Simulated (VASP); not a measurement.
# Te: relaxation of the cell

Te, P3_121 (no. 152), 3 atoms in the cell. PBE; PAW potentials Te_GW (PBE set).

What the run is for: choice of potentials; Relaxation passes: 2.

## Input

INCAR.step1:
```
SYSTEM = Te
GGA = PE
ISMEAR = 0
SIGMA = 0.03
LWAVE = .False.
LCHARG = .False.
NSW = 60
PREC = Accurate
LASPH = .True.
LREAL = .False.
ALGO = Normal
EDIFF = 1E-7
NELM = 120
GGA_COMPAT = .False.
IBRION = 2
ISIF = 3
EDIFFG = -0.005
NELMIN = 4
ENCUT = 500
EFERMI = MIDGAP
```

INCAR.step3, as INCAR.step1 but for:
```
- NSW = 60
- IBRION = 2
- ISIF = 3
- EDIFFG = -0.005
- NELMIN = 4
+ ISIF = 2
```

KPOINTS:
```
k-points
0
Gamma
  6 6 4
```

POSCAR.step1:
```
Te
1.0
    4.4540000000      0.0000000000      0.0000000000
   -2.2270000000      3.8572771485      0.0000000000
    0.0000000000      0.0000000000      5.9240000000
Te
3
Direct
    0.7310000000      0.7310000000      0.0000000000
    0.0000000000      0.2690000000      0.6666666667
    0.2690000000      0.0000000000      0.3333333333
```

Commands (each step's output is kept before the next begins):
```
cat potpaw_PBE.64/Te_GW/POTCAR > POTCAR
cp INCAR.step1 INCAR
cp POSCAR.step1 POSCAR
mpirun -np 1 vasp_std > vasp.out
cp CONTCAR POSCAR
mpirun -np 1 vasp_std > vasp.out
cp CONTCAR POSCAR
cp INCAR.step3 INCAR
mpirun -np 1 vasp_std > vasp.out
```

## Result

- Volume (A^3): 105.442
- Pressure left (GPa): 0.00
- Ionic steps: 14
- SCF steps in all: 120

Ionic steps (each pass sets up its plane waves anew for its first cell):

| Pass | Step | Energy (eV) | Largest force (eV/A) | Volume (A^3/atom) | Pressure (GPa) | SCF steps |
|---|---|---|---|---|---|---|
| 1 | 1 | -9.43514 | 0.1345 | 33.9254 | 1.35 | 13 |
| 1 | 2 | -9.44200 | 0.1066 | 35.3520 | -0.75 | 9 |
| 1 | 3 | -9.44664 | 0.0165 | 34.7837 | 0.03 | 9 |
| 1 | 4 | -9.44698 | 0.0170 | 34.8239 | 0.03 | 6 |
| 1 | 5 | -9.44758 | 0.0185 | 34.9435 | 0.02 | 6 |
| 1 | 6 | -9.44706 | 0.0215 | 35.1792 | 0.01 | 7 |
| 1 | 7 | -9.44766 | 0.0192 | 35.0094 | 0.01 | 7 |
| 1 | 8 | -9.44777 | 0.0146 | 35.0520 | 0.00 | 6 |
| 1 | 9 | -9.44785 | 0.0087 | 35.1065 | -0.01 | 6 |
| 1 | 10 | -9.44786 | 0.0032 | 35.2156 | -0.03 | 7 |
| 1 | 11 | -9.44788 | 0.0028 | 35.1613 | -0.02 | 6 |
| 1 | 12 | -9.44786 | 0.0092 | 35.1087 | 0.07 | 6 |
| 1 | 13 | -9.44789 | 0.0005 | 35.1472 | 0.00 | 6 |
| 2 | 14 | -9.44796 | 0.0004 | 35.1472 | 0.00 | 13 |

The volume after each pass is 35.1472, 35.1472 A^3/atom.

VASP 6.6.1 took 157 s on 1 core (AMD EPYC 9R45 (Zen 5)), a shared host.
